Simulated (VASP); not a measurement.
# Al2GaN3 (P1) in VASP: relaxation of cell and atoms with PBE

Aim: the relaxation of cell and atoms of Al2GaN3 with PBE.

Everything below comes from runs of VASP 6.6.1. Logs are shortened: lines on timing, memory, paths and dates and some standing lists are left out, and cuts for length are marked.

## Step 1: The structure

The typed cell holds 12 atoms: a = 5.438 Å, b = 5.323 Å, c = 5.176 Å, α = 89.09°, β = 89.03°, γ = 59.29°.

The cell was built by a generator and needn't be a form met in nature.

## Step 2: Relaxation of cell and atoms, PBE

File INCAR:

```
PREC     = Normal         # precision mode
ENCUT    = 520            # plane-wave cutoff, eV
EDIFF    = 1E-5           # SCF threshold, eV
ISMEAR   = 0              # smearing method
SIGMA    = 0.05           # smearing width, eV
LREAL    = Auto         
LASPH    = T              # aspherical terms in the spheres
NELM     = 80             # most SCF steps
ALGO     = Fast           # electronic algorithm
ISIF     = 3              # what is computed and relaxed
LWAVE    = F              # write WAVECAR
LCHARG   = F              # write CHGCAR
GGA      = PE             # functional
IBRION   = 2              # ionic algorithm
NSW      = 110            # ionic steps
EDIFFG   = -0.03          # ionic threshold
ISYM     = 0            
KPAR     = 2
```

File KPOINTS:

```
regular mesh
0
Gamma
  4 4 4
```

File POSCAR:

```
Al2GaN3
1.0
    4.7092248000     -2.7197934800      0.0467231300
    4.6422849900      2.6037921700      0.0429522100
    0.0483120700     -0.0035205400      5.1762147000
Al Ga N
4 2 6
Direct
    0.8373931700      0.5100975600      0.0193001000
    0.4876211300      0.1675603800      0.0086489600
    0.5164795500      0.8121899800      0.5077185800
    0.1914089800      0.4648330000      0.4861395900
    0.1949155100      0.8149445800      0.9816393900
    0.8228788400      0.1949925500      0.5174655100
    0.2095792800      0.4381972500      0.8800005500
    0.4833234100      0.8536724500      0.8536857600
    0.8222056200      0.1847840700      0.9044701000
    0.1591992200      0.8469110400      0.4042380400
    0.4843801200      0.1529190500      0.3501176900
    0.8121633200      0.4685263000      0.3914476000
```

Potentials or basis: VASP PAW PBE potentials, release 64 (Al, Ga_d, N).

Started as:

```console
$ cat potpaw_PBE.64/Al/POTCAR potpaw_PBE.64/Ga_d/POTCAR potpaw_PBE.64/N/POTCAR > POTCAR
$ mpirun -np 2 vasp_std > vasp.out
```

OUTCAR:

```text
PREC = Normal
   ENCUT = 520
   EDIFF = 1E-5
   ISMEAR = 0
   LREAL = Auto
   LASPH = T
   NELM = 80
   ISIF = 3
   GGA = PE
   IBRION = 2
   NSW = 110
   EDIFFG = -0.03
   ISYM = 0

 ion  position               nearest neighbor table
   1  0.837  0.510  0.019-   9 1.88  12 1.95   7 1.98   8 2.05   2 3.01   5 3.02   3 3.02   2 3.04
                             4 3.04   6 3.08   5 3.11   3 3.13   6 3.14   2 3.24   4 3.28
   2  0.488  0.168  0.009-   7 1.61  11 1.77   8 1.88   9 1.94   4 2.93   5 2.97   1 3.01   5 3.02
                             1 3.04   4 3.13   3 3.14   3 3.19   1 3.24
   3  0.516  0.812  0.508-   8 1.80  12 1.81  11 1.90  10 1.94   6 2.82   5 2.98   4 2.99   1 3.02
                             1 3.13   2 3.14   4 3.15   4 3.16   2 3.19
   4  0.191  0.465  0.486-  11 1.76  10 1.99   7 2.04  12 2.12   2 2.93   6 2.98   3 2.99   6 3.00
                             1 3.04   2 3.13   3 3.15   3 3.16   1 3.28
   5  0.195  0.815  0.982-   8 1.80   9 2.02   7 2.04  10 2.19   2 2.97   3 2.98   1 3.02   2 3.02
                             1 3.11
   6  0.823  0.195  0.517-  12 1.56  10 1.91   9 2.00  11 2.16   3 2.82   4 2.98   4 3.00   1 3.08
                             1 3.14
   7  0.210  0.438  0.880-   2 1.61   1 1.98   4 2.04   5 2.04
   8  0.483  0.854  0.854-   5 1.80   3 1.80   2 1.88   1 2.05
   9  0.822  0.185  0.904-   1 1.88   2 1.94   6 2.00   5 2.02
  10  0.159  0.847  0.404-   6 1.91   3 1.94   4 1.99   5 2.19
  11  0.484  0.153  0.350-   4 1.76   2 1.77   3 1.90   6 2.16
  12  0.812  0.469  0.391-   6 1.56   3 1.81   1 1.95   4 2.12

IMPORTANT INFORMATION: All symmetrisations will be switched off!
NOSYMM: (Re-)initialisation of all symmetry stuff for point group C_1.

----------------------------------------------------------------------------------------

                                     Primitive cell

  volume of cell :     128.8135

  direct lattice vectors                    reciprocal lattice vectors
     4.709224800 -2.719793480  0.046723130     0.104631384 -0.186528446 -0.001103439
     4.642284990  2.603792170  0.042952210     0.109290304  0.189216926 -0.000891365
     0.048312070 -0.003520540  5.176214700    -0.001851346  0.000113579  0.193208725

  length of vectors
     5.438405818  5.322817720  5.176441352     0.213873339  0.218513638  0.193217628

  position of ions in fractional coordinates (direct lattice)
     0.837393170  0.510097560  0.019300100
     0.487621130  0.167560380  0.008648960
     0.516479550  0.812189980  0.507718580
     0.191408980  0.464833000  0.486139590
     0.194915510  0.814944580  0.981639390
     0.822878840  0.194992550  0.517465510
     0.209579280  0.438197250  0.880000550
     0.483323410  0.853672450  0.853685760
     0.822205620  0.184784070  0.904470100
     0.159199220  0.846911040  0.404238040
     0.484380120  0.152919050  0.350117690
     0.812163320  0.468526300  0.391447600

  ion indices of the primitive-cell ions
   primitive index   ion index
                 1           1
                 2           2
                 3           3
                 4           4
                 5           5
                 6           6
                 7           7
                 8           8
                 9           9
                10          10
                11          11
                12          12

----------------------------------------------------------------------------------------

 KPOINTS: regular mesh

Automatic generation of k-mesh.
 Grid dimensions read from file:
 generate k-points for:    4    4    4

 Generating k-lattice:

  Cartesian coordinates                     Fractional coordinates (reciprocal lattice)
     0.026157846 -0.046632111 -0.000275860     0.250000000  0.000000000 -0.000000000
     0.027322576  0.047304231 -0.000222841    -0.000000000  0.250000000  0.000000000
    -0.000462837  0.000028395  0.048302181     0.000000000  0.000000000  0.250000000

  Length of vectors
     0.053468335  0.054628410  0.048304407

  Shift w.r.t. Gamma in fractional coordinates (k-lattice)
     0.000000000  0.000000000  0.000000000

 Subroutine IBZKPT returns following result:
 ===========================================

 Found     36 irreducible k-points:

 Following reciprocal coordinates:
            Coordinates               Weight
  0.000000  0.000000  0.000000      1.000000
  0.250000 -0.000000 -0.000000      2.000000
  0.500000 -0.000000 -0.000000      1.000000
 -0.000000  0.250000  0.000000      2.000000
  0.250000  0.250000 -0.000000      2.000000
  0.500000  0.250000 -0.000000      2.000000
[... 16 lines left out ...]
  0.000000 -0.250000  0.250000      2.000000
  0.250000 -0.250000  0.250000      2.000000
 [... further k-points ...]
   k-points           NKPTS =     36   k-points in BZ     NKDIM =     36   number of bands    NBANDS=     41
   number of dos      NEDOS =    301   number of ions     NIONS =     12
   total plane-waves  NPLWV =  27000
   dimension x,y,z NGX =    30 NGY =   30 NGZ =   30
   dimension x,y,z NGXF=    60 NGYF=   60 NGZF=   60
   ions per type =               4   2   6
   NGX,Y,Z   is equivalent  to a cutoff of   9.17,  9.37,  9.63 a.u.
   NGXF,Y,Z  is equivalent  to a cutoff of  18.34, 18.74, 19.27 a.u.
 SYSTEM =  unknown system
   PREC   = normal    normal or accurate (medium, high low for compatibility)
   ISTART =      0    job   : 0-new  1-cont  2-samecut
   ICHARG =      2    charge: 1-file 2-atom 10-const
   ISPIN  =      1    spin polarized calculation?
   LNONCOLLINEAR =      F non collinear calculations
   LSORBIT =      F    spin-orbit coupling
   LASPH  =      T    aspherical Exc in radial PAW
   ENCUT  =  520.0 eV  38.22 Ry    6.18 a.u.  10.11  9.90  9.62*2*pi/ulx,y,z
   NELM   =     80;   NELMIN=  2; NELMDL= -5     # of ELM steps
   EDIFF  = 0.1E-04   stopping-criterion for ELM
   LREAL  =      T    real-space projection
   EDIFFG = -.3E-01   stopping-criterion for IOM
   NSW    =    110    number of steps for IOM
   IBRION =      2    ionic relax: 0-MD 1-quasi-New 2-CG
   NFREE  =      1    steps in history (QN), initial steepest desc. (CG)
   ISIF   =      3    stress and relaxation
   ISYM   =      0    0-nonsym 1-usesym 2-fastsym
   POTIM  = 0.5000    time-step for ionic-motion
   TEBEG  =    0.0;   TEEND  =   0.0 temperature during run
   PSTRESS=    0.0 pullay stress
   NELECT =      68.0000    total number of electrons
   NUPDOWN=      -1.0000    fix difference up-down
   EMIN   =  10.00;   EMAX   =-10.00  energy-range for DOS
   EFERMI =   0.00;   METHOD = LEGACY
   ISMEAR =     0;   SIGMA  =   0.05  broadening in eV -4-tet -1-fermi 0-gaus
   EFERMI_NEDOS =   21; number of points for ismear=-14 and -15
   IALGO  =     68    algorithm
   IMIX   =      4    mixing-type and parameters
     AMIX     =   0.40;   BMIX     =  1.00
     AMIX_MAG =   1.60;   BMIX_MAG =  1.00
  volume/ion in A,a.u.               =      10.73        72.44
  Fermi-wavevector in a.u.,A,eV,Ry     =   1.323094  2.500285 23.818049  1.750577
  Thomas-Fermi vector in A             =   2.452727
   LORBIT       =      0    0 simple, 1 ext, 2 COOP (PROOUT), +10 PAW based schemes
   GGA     = PE    functional components
   LHFCALC =     F    Hartree Fock is set to
   AEXX    =    0.0000 exact exchange contribution
   IVDW    =     0    specifies the selected vdW correction
   LEPSILON=     F    determine dielectric tensor
   LRPA    =     F    only Hartree local field effects (RPA)
 conjugate gradient relaxation of ions
 non-spin polarized calculation
 RMM-DIIS sequential band-by-band and
 Gauss-broadening in eV      SIGMA  =   0.05
  energy-cutoff  :      520.00
  volume of cell :      128.81
 maximum number of plane-waves:      3481
   NGX = 21   NGY = 19   NGZ = 19

--------------------------------------- Ionic step        1  -------------------------------------------

 number of electron      67.9999984 magnetization

 Free energy of the ion-electron system (eV)
  ---------------------------------------------------
  ext. energy  EPLUGINS =         0.00000000
  ---------------------------------------------------
  free energy    TOTEN  =       -78.94311311 eV

  energy without entropy =      -78.94311311  energy(sigma->0) =      -78.94311311

------------------------ aborting loop because EDIFF is reached ----------------------------------------

  FORCE on cell =-STRESS in cart. coord.  units (eV):
  Direction    XX          YY          ZZ          XY          YZ          ZX
  --------------------------------------------------------------------------------------
  -------------------------------------------------------------------------------------
  Total       13.3951758     20.5541712      6.0920088      8.3932235     -4.6244716     -7.3501628
  in kB      166.6086311    255.6519137     75.7721489    104.3945598    -57.5189821    -91.4210154
  external PRESSURE =     166.0108979 kB  Pullay stress =       0.0000000 kB
[... 119 lines left out ...]
  FREE ENERGIE OF THE ION-ELECTRON SYSTEM (eV)
  ---------------------------------------------------
  free  energy   TOTEN  =       -81.1057377028 eV

  energy  without entropy=      -81.1057377028  energy(sigma->0) =      -81.10573770

[... ionic steps 4 to 23 ...]

--------------------------------------- Ionic step       24  -------------------------------------------

 number of electron      67.9999992 magnetization

------------------------ aborting loop because EDIFF is reached ----------------------------------------

  FORCE on cell =-STRESS in cart. coord.  units (eV):
  Direction    XX          YY          ZZ          XY          YZ          ZX
  --------------------------------------------------------------------------------------
  -------------------------------------------------------------------------------------
  Total        0.0088052      0.0116680      0.0216668      0.0094432     -0.0297295      0.0027375
  in kB        0.1068659      0.1416117      0.2629636      0.1146097     -0.3608182      0.0332245
  external PRESSURE =       0.1704804 kB  Pullay stress =       0.0000000 kB
[... 77 lines left out ...]
  energy  without entropy=      -83.8521555867  energy(sigma->0) =      -83.85215559

--------------------------------------- Ionic step       26  -------------------------------------------

 number of electron      67.9999992 magnetization

 Free energy of the ion-electron system (eV)
  ---------------------------------------------------
  ext. energy  EPLUGINS =         0.00000000
  ---------------------------------------------------
  free energy    TOTEN  =       -83.85225801 eV

  energy without entropy =      -83.85225801  energy(sigma->0) =      -83.85225801

 E-fermi :   5.7809     XC(G=0): -11.0818

 val. band max:        5.5582202300   @ k =   0.0000   0.0000   0.0000
 cond. band min:       8.8033372398   @ k =   0.0000   0.0000   0.0000
 fundamental gap:      3.2451170098
 Fermi energy:         5.7809355927

 k-point     1 :       0.0000    0.0000    0.0000
  band No.  band energies     occupation
      1      -9.6643      2.00000
      2      -8.5708      2.00000
      3      -8.3143      2.00000
      4      -8.1004      2.00000
      5      -8.0905      2.00000
      6      -8.0086      2.00000
[... 1045 lines left out ...]
     40      12.4211      0.00000
     41      12.9895      0.00000

 [... further k-points ...]
[... 5 lines left out ...]
  --------------------------------------------------------------------------------------
  -------------------------------------------------------------------------------------
  Total       -0.0140050      0.0268433     -0.0071953      0.0016078     -0.0124970      0.0119098
  in kB       -0.1699401      0.3257219     -0.0873094      0.0195093     -0.1516417      0.1445158
  external PRESSURE =       0.0228241 kB  Pullay stress =       0.0000000 kB
[... 27 lines left out ...]
  FREE ENERGIE OF THE ION-ELECTRON SYSTEM (eV)
  ---------------------------------------------------
  free  energy   TOTEN  =       -83.8522580134 eV

  energy  without entropy=      -83.8522580134  energy(sigma->0) =      -83.85225801

 reached required accuracy - stopping structural energy minimisation
```

Wall time 12 min (2 MPI ranks of Intel Xeon Platinum 8488C (Sapphire Rapids), shared host); peak memory 0.24 GiB.

Results:

```yaml
Free_energy: -83.8523 eV
Relaxed_volume: 11.00 Å³/atom
Relaxed_cell: a = 5.468 Å, b = 5.467 Å, c = 5.102 Å, α = 89.99°, β = 90.00°, γ = 59.97°
Space_group_after_relaxing_to_0.05_Å: Cmc2_1 (No. 36)
Energy_gained_by_relaxing: 409.1 meV/atom
Ionic_steps: 26
Pressure_after_relaxing: 0.0 GPa
Largest_force_after_relaxing: 0.017 eV/Å
Band_gap_on_the_k_mesh: 3.25 eV, direct
```

Forces in eV/Å, atoms in the order of the input:
```
Al   0.001 -0.002  0.010
Al   0.000 -0.003 -0.001
Al   0.002 -0.002 -0.007
Al   0.001  0.005 -0.012
Ga   0.009 -0.001  0.015
Ga   0.000 -0.003 -0.006
N   -0.007  0.000 -0.001
N    0.003  0.007 -0.006
N   -0.004  0.003  0.006
N   -0.002  0.001 -0.004
N    0.003 -0.004  0.005
N   -0.005  0.000  0.001
```

The path:
```
step  energy change (eV)  largest force (eV/Å)  pressure (GPa)  volume (Å³)
   1              0.0000               14.0422           16.60       128.81
   2             -1.3159                3.0438           -9.11       150.25
   3             -2.1626                2.7831           -8.64       146.76
   4             -2.7487                2.6697           -8.15       144.09
   5             -3.8424                2.1724           -3.71       136.36
   6             -3.8428                2.3073           -2.38       135.18
   7             -3.8522                2.1763           -3.09       135.79
   8             -4.6509                1.4276           -1.07       133.19
   9             -4.6526                1.4137           -0.91       133.07
  10             -4.8600                0.5669            0.83       131.48
  11             -4.8602                0.5277            0.89       131.43
  12             -4.8950                0.2045           -0.31       132.24
  13             -4.8950                0.2044           -0.32       132.25
  14             -4.9037                0.1052           -0.02       132.01
  15             -4.9050                0.1076            0.16       131.90
  16             -4.9073                0.0564            0.01       132.04
  17             -4.9073                0.0599           -0.04       132.05
  18             -4.9082                0.0378           -0.04       132.04
  19             -4.9085                0.0419           -0.02       132.04
  20             -4.9085                0.0677           -0.03       132.04
  21             -4.9086                0.0530           -0.02       132.04
  22             -4.9090                0.0396            0.02       132.01
  23             -4.9090                0.0322            0.01       132.01
  24             -4.9090                0.0371            0.02       132.01
  25             -4.9090                0.0334            0.02       132.01
  26             -4.9091                0.0171            0.00       132.04
```

Final structure:
```cif
data_structure
_symmetry_space_group_name_H-M 'P 1'
_symmetry_Int_Tables_number 1
_cell_length_a 5.4681
_cell_length_b 5.4667
_cell_length_c 5.1020
_cell_angle_alpha 89.993
_cell_angle_beta 90.000
_cell_angle_gamma 59.971
_cell_volume 132.04
loop_
_atom_site_label
_atom_site_type_symbol
_atom_site_fract_x
_atom_site_fract_y
_atom_site_fract_z
_atom_site_occupancy
Al1 Al 0.83548 0.49462 0.00223 1
Al2 Al 0.49965 0.15893 0.00249 1
Al3 Al 0.50389 0.82599 0.50234 1
Al4 Al 0.16813 0.49035 0.50256 1
Ga1 Ga 0.17103 0.82328 0.00266 1
Ga2 Ga 0.83248 0.16166 0.50282 1
N1 N 0.16868 0.48296 0.87706 1
N2 N 0.51139 0.82560 0.87704 1
N3 N 0.82619 0.16810 0.89079 1
N4 N 0.17740 0.81683 0.39088 1
N5 N 0.49217 0.15931 0.37702 1
N6 N 0.83505 0.50200 0.37698 1
```
